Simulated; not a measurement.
# Bi2Rh: forces, levels, charges and fields

Aim: for Bi2Rh, a borrowed structure type, volume estimated, find gap or metal, charges, bonding, and the stress on the cell. The atoms and the cell stay fixed.

Computed, not measured: unnamed code, DFT, PBE, no spin polarisation, plane waves, PAW.

## Step 1: Geometry

The structure is tetragonal, space group I4/mcm (No. 140). The conventional cell has a = 6.646 Å, b = 6.646 Å, c = 5.806 Å, α = 90.00°, β = 90.00°, γ = 90.00°. Rh (site symmetry 422) is surrounded by 8 Bi at 2.87 Å and 2 Rh at 2.90 Å. Around Bi (site symmetry m2m) lie 4 Rh at 2.87 Å and 1 Bi at 3.12 Å.

The coordinates stand in the input below.

It is a restart: the density comes from an earlier run on this cell.

## Step 2: Self-consistent run

input.yaml

```yaml
crystal:
  lattice:
    - [-3.32285387, 3.32285387, 2.90314155]
    - [3.32285387, -3.32285387, 2.90314155]
    - [3.32285387, 3.32285387, -2.90314155]
  atoms:
    - { symbol: Rh, position: [0.25, 0.25, 0.0] }
    - { symbol: Rh, position: [0.75, 0.75, 0.0] }
    - { symbol: Bi, position: [0.666, 0.166, 0.832] }
    - { symbol: Bi, position: [0.166, 0.334, 0.5] }
    - { symbol: Bi, position: [0.334, 0.834, 0.168] }
    - { symbol: Bi, position: [0.834, 0.666, 0.5] }
  symmetry: { tolerance: 0.0003 }
kpoints:
  mp_grid: { grid: [8, 8, 8], shift: [0, 0, 0] }
  band_path:
    path:
      - [0.0, 0.0, 0.0]
      - [0.0, 0.0, 0.5]
      - [-0.5, 0.5, 0.5]
      - [0.0, 0.0, 0.0]
      - [0.44083321, 0.44083321, -0.44083321]
      - [-0.44083321, 0.55916679, 0.44083321]
      - [-0.5, 0.5, 0.5]
      - [0.0, 0.0, 0.5]
      - [0.25, 0.25, 0.25]
      - [0.0, 0.5, 0.0]
      - [0.0, 0.0, 0.0]
    npoints: 6
magnetization:
  spin_polarized: false
scf:
  occupations: { method: fermi_dirac }
  lower_state_search: "off"
  max_iter: 200
hamiltonian:
  pseudopotentials: { kind: paw }
  xc: pbe
basis:
  ecutwfc: 420
  fft_grid_basis: typed
output:
  forces: true
  stress: true
  eigenvalues: true
  bader: true
  populations: true
  elf: true
  write_potential: true
  volumetric_format: npy
  dos:
    e_range: [-12, 8]
    de: 0.05
    projected: { site_lists: { Bi: [Bi], Rh: [Rh] } }
checkpoint:
  read: saved_state
```

The log of the run (excerpt; [...] marks lines left out):

```text
Warning: checkpoint.read: basis.xc_grid differs: saved 1, current 2 (points along each axis for each point of the dense box; where the key is left out runs that use forces, runs that use the stress, dielectric runs by a finite field, finite-displacement phonons, runs of [...]
Warning: RAYON_NUM_THREADS=1 ignored (pool sized by the plan → 1); use --threads N
[...]
Pseudopotentials: kind: paw
Pseudopotential: Rh, paw, valence charge 17, recommended cutoff 420 eV (normal), Rh.paw
Pseudopotential: Bi, paw, valence charge 15, recommended cutoff 420 eV (normal), Bi.paw
Functional definition: PBE
[...]
Crystal: 6 atoms, lattice volume = 128.218 Å³
Basis set: ecut = 420 eV, 2513 PW (Γ), exchange–correlation on 80×80×80 points (8 copies of the dense FFT grid, shifted against one another)
Bands: 57, of which v1, the nominal top of the filled ones, is band 47 counted from 1 (46 counted from 0)
Symmetry: 16 space group operations
Space group: I4/mcm (ITA 140), of the structure as read, at distance tolerance 1.5e-3 Å
k-points: 59 of 512
[...]
SCF iter   1: F=—  HF=-62392.084125 eV  |F-HF|=—  |Δ(HF+E_count)|=         —  Δρ=1.97e-3  dr2=1.88e-3  ethr=2.89e-6  ⟨swp⟩=2.9  Hψ=20235  notcnv=0
[...]
SCF iter   6: F=-62392.084312 eV  HF=-62392.084312 eV  |F-HF|=7.68e-9  |Δ(HF+E_count)|=   2.46e-8  Δρ=3.18e-6  dr2=1.70e-8  ethr=1.06e-10  ⟨swp⟩=9.4  Hψ=22338  notcnv=0
[...]
NSCF: frozen V_eff on 61 k-points
SCF converged after 6 iterations
Free energy (F): -62392.084312 eV
[...]
E sigma→0 (E₀):  -62392.027381 eV
Entropy (-TS):   -0.113862 eV (-18.977 meV/atom)
Fermi energy:    16.978749 eV
[...]
--- Forces (eV/Å), atoms counted from 1 ---
  atom   1  Rh     0.00000000    -0.00000000     0.00000000
  atom   2  Rh     0.00000000     0.00000000     0.00000000
  atom   3  Bi    -0.05261065    -0.05261065     0.00000000
  atom   4  Bi     0.05261065    -0.05261065     0.00000000
  atom   5  Bi     0.05261065     0.05261065     0.00000000
  atom   6  Bi    -0.05261065     0.05261065     0.00000000
[...]
--- Stress (GPa, compression-positive) ---
       12.308271       0.000000      -0.000000
        0.000000      12.308271       0.000000
       -0.000000       0.000000      12.804339
  P = ⅓ Tr σ = 12.4736 GPa (124.736 kbar)
--- Band table (eV; the first three rows and the last of 59) ---
[...]
--- Löwdin populations: 6 sites ---
  site symbol       q [e]
     0     Rh     17.0460
     1     Rh     17.0460
     2     Bi     14.8820
     3     Bi     14.8820
     4     Bi     14.8820
     5     Bi     14.8820
  spilling = 0.004041 (of n_electrons = 94.000000)
--- Bader charges: 6 sites ---
  site symbol  charge [e]  shift [e]
     0     Rh     -0.5824     0.0000
     1     Rh     -0.5822     0.0000
     2     Bi      0.2912     0.0000
     3     Bi      0.2911     0.0000
     4     Bi      0.2912     0.0000
     5     Bi      0.2911     0.0000
  estimated error of the sums over rays = 3.4e-4 e
```

It took 85 s on 1 thread of an Arm CPU, shared host; peak memory 0.61 GiB.

## Step 3: Forces on the atoms, stress on the cell

Sizes of the largest forces and where they point against the nearest neighbour:

```
atom  force (eV/Å)  nearest  distance (Å)             direction
 Bi3         0.074      Rh1          2.87  (others are as near)
 Bi4         0.074      Rh1          2.87  (others are as near)
 Bi5         0.074      Rh1          2.87  (others are as near)
 Bi6         0.074      Rh2          2.87  (others are as near)
```

Principal stresses (compression positive): 12.31, 12.31, 12.80 GPa; their mean, the pressure, is 12.47 GPa.

## Step 4: Bands along the path

bands.tsv at the labelled points (eV, zero at the Fermi level):

```
point  band 47  band 48  band 49  band 50  band 51  band 52
    Γ    -0.93    -0.93    -0.22     0.17     3.33     3.35
    X    -0.24     0.33     0.80     2.55     2.62     2.67
    M     1.00     1.00     1.58     1.58     2.02     3.73
    Γ    -0.93    -0.93    -0.22     0.17     3.33     3.35
    Z     0.31     0.31     2.08     2.37     2.37     3.75
   Z0     0.31     0.31     2.08     2.37     2.37     3.75
    M     1.00     1.00     1.58     1.58     2.02     3.73
    X    -0.24     0.33     0.80     2.55     2.62     2.67
    P     0.81     0.81     1.05     1.05     2.07     2.07
    N    -0.33    -0.33     1.39     1.39     2.40     2.40
    Γ    -0.93    -0.93    -0.22     0.17     3.33     3.35
```

The same bands between the corners:

```
distance (1/Å)  band 49  band 50
          0.00    -0.22     0.17
          0.22     0.26     0.56
          0.45     0.85     1.58
          0.67     0.80     2.55
          0.89     0.79     2.71
          1.11     1.85     1.91
          1.34     1.58     1.58
          1.65     1.44     1.73
          1.97     0.85     0.97
          2.28    -0.22     0.17
          2.60     0.46     0.87
          2.92     2.33     3.17
          3.24     2.08     2.37
          3.66     1.46     1.52
          4.07     1.46     1.52
          4.49     2.08     2.37
          4.53     2.04     2.04
          4.58     1.74     1.74
          4.62     1.58     1.58
          4.84     1.85     1.91
          5.07     0.79     2.71
          5.29     0.80     2.55
          5.47     0.85     2.39
          5.65     1.19     1.97
          5.83     1.05     1.05
          5.99     1.06     1.06
          6.14     1.24     1.24
          6.30     1.39     1.39
          6.54     0.81     0.90
          6.78     0.11     0.64
          7.02    -0.22     0.17
```

## Step 5: Total and projected density of states

Counts of states in windows (eV from the Fermi level; tetrahedra), total and projected:

```
from    to  total  Bi p  Rh d
-7.0  -6.0   0.48  0.34  0.06
-6.0  -5.0   2.95  2.07  0.55
-5.0  -4.0   4.12  2.27  1.46
-4.0  -3.0   6.29  2.33  3.71
-3.0  -2.0   5.77  1.67  3.89
-2.0  -1.0   6.59  1.07  5.11
-1.0   0.0   3.74  1.30  1.95
 0.0   1.0   3.08  1.60  1.05
 1.0   2.0   2.60  1.70  0.51
 2.0   3.0   3.69  2.63  0.51
 3.0   4.0   3.72  2.84  0.39
 4.0   5.0   2.38  1.26  0.16
```

## Step 6: Atomic charges

By element, from the tables in the log (a charge is positive for electrons lost): Löwdin charges also hold the electrons that the projection spills.

```
element  atoms  Bader charge (e)  Bader volume (Å³)  Löwdin charge (e)
     Rh      2             -0.58               17.8              -0.05
     Bi      4             +0.29               23.1              +0.12
```

Löwdin charges rest on a small set of atomic orbitals that misses 0.4 % of the electrons, so they need not add up to the cell's charge and can differ from Bader's even in sign.

## Step 7: Real-space fields

Maps in the plane spanned by a and b at height 0.500 along c (axes of the input's cell), one cell: a runs left to right (17 points from zero), b bottom to top (17 points), 117° apart. Near the nuclei they are pseudo-fields.

Valence density. Ten steps from '0' (0.08 e/Å³) to '9' (8.04 e/Å³), finer at the low end (step k begins (100^(k/10) - 1)/99 of the way up):
```
21000012221000112
32100011110001234
53100001000023566
63100000000146888
63100000001368998
42100100012479998
32122221113589985
22344432113467753
23577643112344432
35899853111222212
48999742100010012
68998631000000013
68886410000000013
56653200001000013
34321000111100012
22110001222100001
11100012222100011
```

ELF. Ten even steps from '0' (0.06) to '9' (0.45):
```
65311368986311456
77521367763125788
98621345421268999
98621222112589425
98632111114893003
99654432236970906
99888775447961159
99999986557997899
99987997556899999
99511697445778889
96090796322344569
93003984111112368
95249852112221268
99998621245431268
78875213677631257
66541136898631135
44311258998521134
```

Atoms within 0.2 Å of the plane, in fractions of a and b: Bi at (0.17, 0.33), Bi at (0.83, 0.67).

Scans along the contacts give these minima of the density:

```
contact  length (Å)  minimum at (fraction)  density (e/Å³)   ELF
Rh1–Bi3       2.873                   0.50           0.311  0.30
Rh1–Rh2       2.903                   0.50           0.269  0.26
Bi3–Bi5       3.120                   0.50           0.261  0.45
```

```
fraction  Rh1–Bi3  Rh1–Rh2  Bi3–Bi5
     0.2     5.56      5.3     3.55
     0.3      1.4     1.27    0.898
     0.4    0.438    0.387    0.363
     0.5    0.311    0.269    0.261
     0.6    0.464    0.387    0.363
     0.7     1.26     1.27    0.898
     0.8     4.12      5.3     3.55
```

(Smooth valence density in e/Å³ at fractions of each contact.)

## Step 8: Results

| quantity | value |
| --- | --- |
| largest force | 0.074 eV/Å on Bi |
| pressure | 12.5 GPa |
| formation energy (elements from separate runs) | -0.01 eV/atom |
| character | metal |
| density of states, mean within 0.25 eV of the Fermi level | 3.8 per eV per cell |
| Bader charges | Rh -0.58, Bi +0.29 e |

Bands cross the Fermi level: a metal; within 0.25 eV of the Fermi level the density of states averages 3.8 per eV per cell, mostly Bi p (46 %) and Rh d (40 %). The pressure of 12.5 GPa says the cell is too small. By Bader's partition Bi gives up most (+0.29 e) and Rh takes most (-0.58 e). Bi feels the largest force, 0.07 eV/Å, so the positions are not relaxed.
